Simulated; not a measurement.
# Pt: what a guessed cell relaxes into, part 2 of 2

Where does this trial cell of Pt go when cell and atoms are let free?

DFT PBE, scalar-relativistic, plane waves, PAW.

## 4. Final relaxation

The end of the coarse run is the new start.

File input.yaml:

```yaml
crystal:
  lattice:
    - [2.5280924489, 0.0, 0.0]
    - [0.0, 2.5280924489, 0.0]
    - [0.0, 0.0, 23.8]
  atoms:
    - { symbol: Pt, position: [0.0, 0.0, 0.2941176471] }
  periodic: [true, true, false]
basis:
  ecutwfc: 420
kpoints:
  mp_grid: { grid: [22, 22, 1] }
hamiltonian:
  xc: pbe
scf:
  occupations: { method: gaussian, width: 0.1 }
output:
  forces: true
  stress: true
  eigenvalues: true
  write_density: true
  write_potential: true
  elf: true
  volumetric_format: npy
relax:
  adjacent_minimum: "off"
  f_tol: 0.01
  max_steps: 80
  cell: { stress_2d_tol: 0.02 }
```

Started as:

```
dft run input.yaml --threads 1 --pin off --max-ram 2048MiB --backend cpu --events-out ev --progress --plain --runs-dir out
```

Log:

```text
Warning: RAYON_NUM_THREADS=1 ignored (pool sized by the plan → 1); use --threads N
Engine: dft, aarch64-unknown-linux-gnu
Pseudopotentials: kind: paw
Pseudopotential: Pt, paw, valence charge 18, recommended cutoff 420 eV (normal), Pt.paw
Functional definition: PBE
  parameter kappa = 0.804
  parameter beta = 0.06672455060314922
  exchange = pbe_x(kappa = kappa, mu = beta*pi^2/3)
  correlation = pbe_c(beta = beta)
Crystal: 1 atoms, lattice volume = 152.112 Å³
Basis set: ecut = 420 eV, 2959 PW (Γ), exchange–correlation on 36×36×320 points (8 copies of the dense FFT grid, shifted against one another)
Bands: 13, of which v1, the nominal top of the filled ones, is band 9 counted from 1 (8 counted from 0)
Symmetry: 16 space group operations
Space group: P4/mmm (ITA 123), of the structure as read, at distance tolerance 5.3e-5 Å
k-points: 78 of 484
Non-local potential: Pt, projectors of the file, l = 0: 3, l = 1: 2, l = 2: 2, l = 3: 1
PAW form: soft (Blöchl's): semilocal exchange-correlation on the pseudo side does not see the compensation charge
PAW one-centre angular grid: Pt, 590 points (default); XC on 64 Gauss nodes
Initial density: superposition of atomic densities (neutral atoms: chi_scale 0, normalization atom), corrected by the library's trained network
Initial wavefunctions: pseudopotential atomic-orbital guess
Functional: x = pbe(κ = 0.804, μ = 0.2195149727645171), c = pbe(β = 0.06672455060314922)
SCF iter   1: F=—  HF=-12521.671667 eV  |F-HF|=—  |Δ(HF+E_count)|=         —  Δρ=3.29e-3  dr2=3.67e-3  ethr=1.77e-3  ⟨swp⟩=10.6  Hψ=9077  notcnv=0
preconditioner: auto → LDOS  [metal: Δε(μ)=0.026 eV  Ē_g=9.040 eV  σ=0.100 eV  W_gap=0.15  n_scr=14 (ndim 8)  ℏωp=9.5 eV  f_vac=0.812  D(μ)=2.46/eV (n_scr^D=12)  β→1.0]
SCF iter   2: F=—  HF=-12521.673513 eV  |F-HF|=—  |Δ(HF+E_count)|=   1.85e-3  Δρ=6.54e-4  dr2=3.79e-4  ethr=2.04e-5  ⟨swp⟩=3.9  Hψ=3463  notcnv=0  defer=8
SCF iter   3: F=—  HF=-12521.673532 eV  |F-HF|=—  |Δ(HF+E_count)|=   1.85e-5  Δρ=2.43e-4  dr2=8.26e-5  ethr=2.10e-6  ⟨swp⟩=3.4  Hψ=2500  notcnv=0  defer=8
SCF iter   4: F=—  HF=-12521.673504 eV  |F-HF|=—  |Δ(HF+E_count)|=   2.77e-5  Δρ=5.39e-5  dr2=4.12e-6  ethr=4.59e-7  ⟨swp⟩=3.2  Hψ=1951  notcnv=0  defer=8
SCF iter   5: F=—  HF=-12521.673504 eV  |F-HF|=—  |Δ(HF+E_count)|=   1.92e-8  Δρ=1.11e-5  dr2=1.27e-7  ethr=2.29e-8  ⟨swp⟩=3.4  Hψ=2108  notcnv=0  defer=8
iter 6 did not close the SCF: its close was put off until two iterations running show no level that it waits for move by more than its bar (scf_convergence_deferred on its scf_iter line)
SCF iter   6: F=-12521.673504 eV  HF=-12521.673504 eV  |F-HF|=2.73e-8  |Δ(HF+E_count)|=   2.17e-8  Δρ=2.37e-6  dr2=8.12e-9  ethr=5.56e-10  ⟨swp⟩=21.3  Hψ=11016  notcnv=0
iter 7 did not close the SCF: its close was put off until two iterations running show no level that it waits for move by more than its bar (scf_convergence_deferred on its scf_iter line)
SCF iter   7: F=-12521.673504 eV  HF=-12521.673504 eV  |F-HF|=9.48e-9  |Δ(HF+E_count)|=   2.09e-8  Δρ=7.10e-7  dr2=3.80e-10  ethr=4.51e-11  ⟨swp⟩=10.9  Hψ=7978  notcnv=0
SCF iter   8: F=-12521.673504 eV  HF=-12521.673504 eV  |F-HF|=1.48e-9  |Δ(HF+E_count)|=   8.14e-9  Δρ=9.37e-8  dr2=4.64e-12  ethr=2.11e-12  ⟨swp⟩=10.0  Hψ=7484  notcnv=0
SCF 1 converged in 8 iterations: F = -12521.673504 eV  dr2 = 4.64e-12
relax step   1: F+E_penalty+E_count = -12521.67350384 eV  Δ(F+E_penalty+E_count) = +0.000e0 eV  max|allowed force component| = 0.000e0 eV/Å  Δτ_max = 0.0000 Å  P = -0.362 N/m  Ω = 152.112 Å³  fix = [c, alpha, beta]  reactions: c +0.000 N/m  (8 SCF iters, dr2 threshold 1.00e-7 eV, accepted)
Crystal: 1 atoms, lattice volume = 151.400 Å³
Basis set: ecut = 420 eV, 2951 PW (Γ), exchange–correlation on 36×36×320 points (8 copies of the dense FFT grid, shifted against one another)
Initial density: handed on by an earlier stage of this run
Initial wavefunctions: those handed on with the density
iter 1 solved again at ethr=2.28e-7 eV; its pass at ethr=3.10e-3 eV (dr2=4.10e-5 eV) is discarded
SCF iter   1: F=—  HF=-12521.673846 eV  |F-HF|=—  |Δ(HF+E_count)|=         —  Δρ=1.26e-4  dr2=1.30e-5  ethr=2.28e-7  ⟨swp⟩=5.1  Hψ=8478  notcnv=0
preconditioner: auto → LDOS  [metal: Δε(μ)=0.016 eV  Ē_g=9.148 eV  σ=0.100 eV  W_gap=0.09  n_scr=14 (ndim 8)  ℏωp=9.5 eV  f_vac=0.813  D(μ)=2.40/eV (n_scr^D=12)  β→1.0]
SCF iter   2: F=—  HF=-12521.673829 eV  |F-HF|=—  |Δ(HF+E_count)|=   1.75e-5  Δρ=5.02e-5  dr2=2.39e-6  ethr=7.23e-8  ⟨swp⟩=3.2  Hψ=1934  notcnv=0
SCF iter   3: F=—  HF=-12521.673831 eV  |F-HF|=—  |Δ(HF+E_count)|=   2.75e-6  Δρ=1.49e-5  dr2=2.58e-7  ethr=1.33e-8  ⟨swp⟩=3.7  Hψ=2156  notcnv=0
iter 4 did not close the SCF: its close was put off until two iterations running show no level that it waits for move by more than its bar (scf_convergence_deferred on its scf_iter line)
SCF iter   4: F=-12521.673831 eV  HF=-12521.673831 eV  |F-HF|=2.46e-8  |Δ(HF+E_count)|=   1.00e-8  Δρ=3.05e-6  dr2=1.10e-8  ethr=5.56e-10  ⟨swp⟩=19.9  Hψ=10832  notcnv=0
iter 5 did not close the SCF: its close was put off until two iterations running show no level that it waits for move by more than its bar (scf_convergence_deferred on its scf_iter line)
SCF iter   5: F=-12521.673831 eV  HF=-12521.673831 eV  |F-HF|=2.44e-10  |Δ(HF+E_count)|=   2.87e-8  Δρ=6.48e-7  dr2=6.76e-10  ethr=6.11e-11  ⟨swp⟩=11.6  Hψ=8154  notcnv=0
SCF iter   6: F=-12521.673831 eV  HF=-12521.673831 eV  |F-HF|=1.15e-10  |Δ(HF+E_count)|=  4.86e-10  Δρ=1.03e-7  dr2=1.54e-11  ethr=3.76e-12  ⟨swp⟩=9.6  Hψ=7588  notcnv=0
SCF 2 converged in 6 iterations: F = -12521.673831 eV  dr2 = 1.54e-11
relax step   2: F+E_penalty+E_count = -12521.67383133 eV  Δ(F+E_penalty+E_count) = -3.275e-4 eV  max|allowed force component| = 0.000e0 eV/Å  Δτ_max = 0.0000 Å  P = +0.066 N/m  Ω = 151.400 Å³  energy of the carried Pulay correction = +4.895e-5 eV  fix = [c, alpha, beta]  reactions: c +0.000 N/m  (6 SCF iters, dr2 threshold 1.00e-7 eV, accepted)
Crystal: 1 atoms, lattice volume = 151.509 Å³
iter 1 solved again at ethr=5.48e-9 eV; its pass at ethr=3.10e-3 eV (dr2=9.86e-7 eV) is discarded
SCF iter   1: F=—  HF=-12521.673847 eV  |F-HF|=—  |Δ(HF+E_count)|=         —  Δρ=1.92e-5  dr2=2.98e-7  ethr=5.48e-9  ⟨swp⟩=5.1  Hψ=8400  notcnv=0
preconditioner: auto → LDOS  [metal: Δε(μ)=0.016 eV  Ē_g=9.145 eV  σ=0.100 eV  W_gap=0.09  n_scr=14 (ndim 8)  ℏωp=9.5 eV  f_vac=0.814  D(μ)=2.41/eV (n_scr^D=12)  β→1.0]
SCF iter   2: F=—  HF=-12521.673833 eV  |F-HF|=—  |Δ(HF+E_count)|=   1.37e-5  Δρ=7.51e-6  dr2=5.34e-8  ethr=1.66e-9  ⟨swp⟩=3.2  Hψ=1905  notcnv=0
iter 3 did not close the SCF: its close was put off until two iterations running show no level that it waits for move by more than its bar (scf_convergence_deferred on its scf_iter line)
SCF iter   3: F=-12521.673833 eV  HF=-12521.673833 eV  |F-HF|=2.09e-9  |Δ(HF+E_count)|=   2.16e-7  Δρ=2.34e-6  dr2=6.08e-9  ethr=6.00e-11  ⟨swp⟩=18.3  Hψ=10299  notcnv=0
iter 4 did not close the SCF: its close was put off until two iterations running show no level that it waits for move by more than its bar (scf_convergence_deferred on its scf_iter line)
SCF iter   4: F=-12521.673833 eV  HF=-12521.673833 eV  |F-HF|=1.99e-9  |Δ(HF+E_count)|=   2.77e-9  Δρ=4.71e-7  dr2=2.81e-10  ethr=3.38e-11  ⟨swp⟩=10.2  Hψ=7904  notcnv=0
SCF iter   5: F=-12521.673833 eV  HF=-12521.673833 eV  |F-HF|=1.42e-10  |Δ(HF+E_count)|=   1.94e-9  Δρ=7.27e-8  dr2=8.53e-12  ethr=1.56e-12  ⟨swp⟩=9.4  Hψ=7307  notcnv=0
SCF 3 converged in 5 iterations: F = -12521.673833 eV  dr2 = 8.53e-12
relax step   3: F+E_penalty+E_count = -12521.67383309 eV  Δ(F+E_penalty+E_count) = -1.760e-6 eV  max|allowed force component| = 0.000e0 eV/Å  Δτ_max = 0.0000 Å  P = -0.001 N/m  Ω = 151.509 Å³  energy of the carried Pulay correction = +4.142e-5 eV  fix = [c, alpha, beta]  reactions: c +0.000 N/m  (5 SCF iters, dr2 threshold 1.08e-8 eV, accepted)
Initial wavefunctions: pseudopotential atomic-orbital guess (no wavefunctions were taken with the density)
iter 1 solved again at ethr=3.11e-7 eV; its pass at ethr=3.10e-3 eV (dr2=5.59e-5 eV) is discarded
SCF iter   1: F=—  HF=-12521.673801 eV  |F-HF|=—  |Δ(HF+E_count)|=         —  Δρ=5.63e-6  dr2=9.14e-9  ethr=3.11e-7  ⟨swp⟩=6.1  Hψ=13323  notcnv=0
eigensolver tolerance schedule: the retry pair's looser diagonalisation over-reported the residual by 6119.98 of it (diagonalisation noise at 1.59 of the residual, at the tolerance the schedule requests for it); recorded, not acted on — ethr = c·dr2/N_el stays at c = 1.0e-1
preconditioner: auto → LDOS  [metal: Δε(μ)=0.016 eV  Ē_g=9.144 eV  σ=0.100 eV  W_gap=0.09  n_scr=14 (ndim 8)  ℏωp=9.5 eV  f_vac=0.814  D(μ)=2.41/eV (n_scr^D=12)  β→1.0]
SCF iter   2: F=—  HF=-12521.673788 eV  |F-HF|=—  |Δ(HF+E_count)|=   1.36e-5  Δρ=2.30e-6  dr2=4.51e-9  ethr=5.08e-11  ⟨swp⟩=5.7  Hψ=3383  notcnv=0
SCF iter   3: F=—  HF=-12521.673788 eV  |F-HF|=—  |Δ(HF+E_count)|=  2.20e-10  Δρ=6.30e-7  dr2=1.69e-10  ethr=2.50e-11  ⟨swp⟩=3.3  Hψ=2031  notcnv=0
SCF iter   4: F=—  HF=-12521.673788 eV  |F-HF|=—  |Δ(HF+E_count)|=  3.82e-10  Δρ=9.61e-8  dr2=3.85e-12  ethr=1.00e-12  ⟨swp⟩=4.3  Hψ=2482  notcnv=0
SCF iter   5: F=—  HF=-12521.673788 eV  |F-HF|=—  |Δ(HF+E_count)|=  6.73e-10  Δρ=3.61e-8  dr2=2.20e-12  ethr=1.00e-12  ⟨swp⟩=14.2  Hψ=7573  notcnv=0
SCF iter   6: F=-12521.673788 eV  HF=-12521.673788 eV  |F-HF|=4.00e-11  |Δ(HF+E_count)|=  2.18e-11  Δρ=5.94e-9  dr2=5.59e-14  ethr=1.00e-12  ⟨swp⟩=8.0  Hψ=4954  notcnv=0
SCF 4 converged in 6 iterations: F = -12521.673788 eV  dr2 = 5.59e-14
relax step   4: F+E_penalty+E_count = -12521.67378750 eV  Δ(F+E_penalty+E_count) = +4.559e-5 eV  max|allowed force component| = 0.000e0 eV/Å  Δτ_max = 0.0000 Å  P = -0.000 N/m  Ω = 151.509 Å³  fix = [c, alpha, beta]  reactions: c +0.000 N/m  stress off target by 1.39e-5 N/m on what of the cell is left free  SCF on the basis re-selected at this cell (its energy is not comparable with the rows above)  (6 SCF iters)
basis re-selected at this cell: Δ(F+E_penalty+E_count) = +4.559e-5 eV, ΔP = +0.001 N/m vs the last step (what re-selecting the basis moved, of the pressure what is left beyond the Pulay correction that the steps carried, after the strain that the cell walked since its last selection, with what the two solves' SCF thresholds leave and, on support functions, any second-order correction that the steps lacked; it is no measure of the basis error at this ecutwfc). This SCF's stress stands 1.39e-5 N/m from its target on what of the cell is left free (relax.cell.stress_2d_tol is 2.00e-2 N/m) and its largest allowed force component is 0.00e0 eV/Å (relax.f_tol is 1.00e-2 eV/Å): within both
SCF converged after 6 iterations
Free energy (F): -12521.673788 eV
Harris-Foulkes:  -12521.673788 eV  (|F-HF|=4.00e-11)
Internal energy: -12521.661759 eV  (E = F + TS)
E sigma→0 (E₀):  -12521.667773 eV
Entropy (-TS):   -0.012029 eV (-12.029 meV/atom)
Fermi energy:    -6.192133 eV
--- Per-component energies (eV) ---
  E_band       = -643.784664
  E_kinetic    = 636.847412
  E_local      = -26584.905053  (includes V_loc(G=0)·N_el)
  E_nonlocal   = 200.952855
  E_hartree    = 12847.169846
  E_xc         = -260.251547
  E_vxc        = -300.587282  (∫ρ·V_xc dr)
  E_paw        = -9454.833718  (= ΣΔE_a)
  E_vpaw       = -290.432471  (= ΣTr[D̂ρ^β])
  E_aug_tail   = 0.000201  (compensation charges beyond the density's cutoff)
  E_ewald      = 10093.358245
  E_smearing   = -0.012029  (= −TS)
  E_closure    = -0.000000  (closes the sum)
  Σ components = -12521.673788   (vs F -12521.673788, Δ=0.00e0)
--- Forces (eV/Å), atoms counted from 1 ---
  atom   1  Pt     0.00000000    -0.00000000     0.00000000
  max |Σ_I F_I| component: 7.89e-31 eV/Å
--- 2D stress c σ (N/m, compression-positive) ---
       -0.000014       0.000000       0.000000
        0.000000      -0.000014       0.000000
        0.000000       0.000000       0.000000
  P = ½ c Tr σ = -0.0000 N/m
--- Band table (eV; the first three rows and the last of 78) ---
  k-point 0: bands = ["-103.9534", "-58.0403", "-58.0403", "-57.7887", "-13.2945", "-12.0535", "-8.4517", "-6.1780", "-6.1780", "-5.2335", "-4.4274", "-0.2734", "0.1213"]
  k-point 1: bands = ["-103.9526", "-58.0543", "-58.0391", "-57.7873", "-13.2192", "-12.0010", "-8.4291", "-6.3754", "-6.1706", "-5.2960", "-4.2418", "-0.2269", "0.1744"]
  k-point 2: bands = ["-103.9501", "-58.0952", "-58.0358", "-57.7833", "-13.0143", "-11.8264", "-8.3621", "-6.8208", "-6.1489", "-5.4744", "-3.8245", "-0.0874", "0.3324"]
  k-point 77: bands = ["-103.8689", "-58.6353", "-58.6353", "-57.6560", "-12.0946", "-9.1040", "-9.1040", "-6.3643", "-3.2869", "1.6829", "1.6829", "6.4180", "6.7124"]
--- Relaxed structure (3 steps of the walk, 3 accepted, 1 SCFs on fresh bases) ---
  F+E_penalty+E_count = -12521.67378750 eV   max|allowed force component| = 0.000e0 eV/Å   (the final SCF, on the basis selected at the relaxed cell)
  cell:  # Å, volume = 151.5093 Å³
    - [2.523080949535883, -4.560535297728439e-35, 0.0]
    - [-4.560535297728439e-35, 2.523080949535883, 0.0]
    - [0.0, 0.0, 23.8]
  atoms:
    - { symbol: Pt, position: [0.0, 0.0, 0.2941176471] }
```

It took 63 s on 1 thread of Arm Neoverse V1, shared host; peak memory 0.46 GiB.

Relaxation path:

```
step  energy from step 1 (eV/cell)  largest force component (eV/Å)  area (Å²)
   1                        0.0000                          0.0000      6.391
   2                       -0.0003                          0.0000      6.361
   3                       -0.0003                          0.0000      6.366
   4                       -0.0003                          0.0000      6.366
```

Step 1 is the start. The plane-wave basis is chosen anew at step 4, where the geometry repeats and the energy can jump.

```
                                                 before            after
                                 a (Å)            2.528            2.523
                                 b (Å)            2.528            2.523
                                 γ (°)             90.0             90.0
                        area (Å²/atom)             6.39             6.37
thickness between outermost nuclei (Å)             0.00             0.00
                 shortest distance (Å)            2.528            2.523
                           layer group  p4/mmm (No. 61)  p4/mmm (No. 61)
```

Density in a lattice plane of the grid's cell (edges 2.52 and 23.80 Å, at 0.000 of the third edge), which holds Pt.

Values in e/Å³, 12 rows by 6 columns:
```
0.00 0.00 0.00 0.00 0.00 0.00
0.00 0.00 0.00 0.00 0.00 0.00
0.00 0.00 0.00 0.00 0.00 0.00
0.00 0.00 0.00 0.00 0.00 0.00
0.00 0.00 0.00 0.00 0.00 0.00
0.00 0.00 0.00 0.00 0.00 0.00
0.00 0.00 0.00 0.00 0.00 0.00
1.36 0.82 0.31 0.19 0.31 0.82
0.74 0.49 0.22 0.15 0.22 0.49
0.00 0.00 0.00 0.00 0.00 0.00
0.00 0.00 0.00 0.00 0.00 0.00
0.00 0.00 0.00 0.00 0.00 0.00
```
Columns run along the first of these edges and rows up along the second, over one cell in 6 and 12 even steps from the bottom left corner. Atoms in the plane (fractional): Pt at (0.00, 0.29).

ELF in the same plane.

Ten even steps from '0' (0.00) to '9' (0.67):
```
000000
000000
000000
000000
000000
000000
000000
000000
000000
000000
000000
000000
653235
995459
654345
110001
000000
000000
000000
000000
```
Columns run along the first of these edges and rows up along the second, over one cell in 6 and 20 even steps from the bottom left corner. Atoms in the plane (fractional): Pt at (0.00, 0.29).

Both are smooth fields of the valence electrons: close to the nuclei they are not physical.

## 5. Outcome

The summary covers parts 1 to 2. Changes of volume or cell count from the first structure of part 1.

```
                              quantity                                value
symmetry at the end (tolerance 0.05 Å)          layer group p4/mmm (No. 61)
                          relaxed cell  a = 2.523 Å, b = 2.523 Å, γ = 90.0°
                                  area                         6.37 Å²/atom
    thickness between outermost nuclei                               0.00 Å
        energy over the standard state                        +1.35 eV/atom
                       gap on the mesh                         none (metal)
```

**Reading.** The layer group p4/mmm (No. 61) is kept, and the area per atom shrinks by 9.5 % from the first guess. It lies above the element's standard state, so it is metastable at best. No finished test with a distortion of lower symmetry is shown, so the end may be a saddle point. Spin-orbit coupling is left out for Pt.
